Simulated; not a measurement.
Theory: DFT PBE, scalar-relativistic, plane waves, PAW. Cutoff 420 eV, Γ-centred meshes of about 0.25 Å⁻¹ or finer for metals and 0.3 Å⁻¹ for insulators (2π included), Gaussian smearing. No spin polarisation.

A search over trial structures of Ti3Ge4 gave this relaxed cell.

```cif
data_structure
_symmetry_space_group_name_H-M 'I4/mmm'
_symmetry_Int_Tables_number 139
_cell_length_a 3.4172
_cell_length_b 3.4172
_cell_length_c 19.5102
_cell_angle_alpha 90.000
_cell_angle_beta 90.000
_cell_angle_gamma 90.000
_cell_volume 227.83
loop_
_atom_site_label
_atom_site_type_symbol
_atom_site_symmetry_multiplicity
_atom_site_Wyckoff_symbol
_atom_site_fract_x
_atom_site_fract_y
_atom_site_fract_z
_atom_site_occupancy
Ti1 Ti 4 e 0.00000 0.00000 0.14055 1
Ti2 Ti 2 a 0.00000 0.00000 0.00000 1
Ge1 Ge 4 e 0.50000 0.50000 0.21260 1
Ge2 Ge 4 e 0.50000 0.50000 0.07136 1
```

Question: Is it a true minimum?

Answer: It is locally stable on this q mesh, but a lower structure lies near. The phonons at Γ show no imaginary mode. (Phonon run: 12×12×12 k mesh, Gaussian smearing of 0.10 eV.) With atoms moved at random and symmetry off, it falls by 35 meV/atom into C2/m (No. 12). Conventional cell: a = 20.648 Å, b = 3.658 Å, c = 3.035 Å, β = 90.6°. Ti on a site of symmetry m is surrounded by 6 Ge at 2.63–2.78 Å, 3 Ge at 3.00–3.01 Å and 3 Ti at 3.03 Å; Ti on a site of symmetry 2/m is surrounded by 4 Ge at 2.62 Å, 4 Ge at 3.00 Å and 4 Ti at 3.03 Å; Ge on its first site has 4 Ti at 2.75–2.78 Å, 7 Ge at 2.84–3.03 Å and 1 Ti at 3.01 Å; Ge on its second site has 4 Ti at 2.62–2.63 Å, 4 Ge at 2.92–3.03 Å and 4 Ti at 3.00 Å.

```yaml
crystal:
  lattice:
    - [10.32403, -1.82913, 0.00000]
    - [10.32403, 1.82913, 0.00000]
    - [-0.03352, 0.00000, 3.03432]
  atoms:
    - { symbol: Ti, position: [0.85720, 0.85720, 0.26180] }
    - { symbol: Ti, position: [0.14280, 0.14280, 0.73820] }
    - { symbol: Ti, position: [0.00000, 0.00000, 0.50000] }
    - { symbol: Ge, position: [0.28877, 0.28877, 0.74503] }
    - { symbol: Ge, position: [0.71123, 0.71123, 0.25497] }
    - { symbol: Ge, position: [0.42879, 0.42879, 0.88010] }
    - { symbol: Ge, position: [0.57121, 0.57121, 0.11990] }
```

Phonons of metals hang on the k mesh and the smearing.

Wall-clock times, where recorded: PBE cell relaxation (2 runs, 7 atoms), 2.1 to 4.1 min each on one thread; PBE phonon run, 30 min on 3 threads. They ran on Intel Xeon 6975P-C (Granite Rapids). Launch command of the longest: `dft run input.yaml --threads 3 --pin off --max-ram 7680MiB --backend cpu --events-out ev --progress --plain --runs-dir out`. The times give a sense of scale, and aren't a controlled comparison. The hosts were shared with other jobs. The program was a development build.
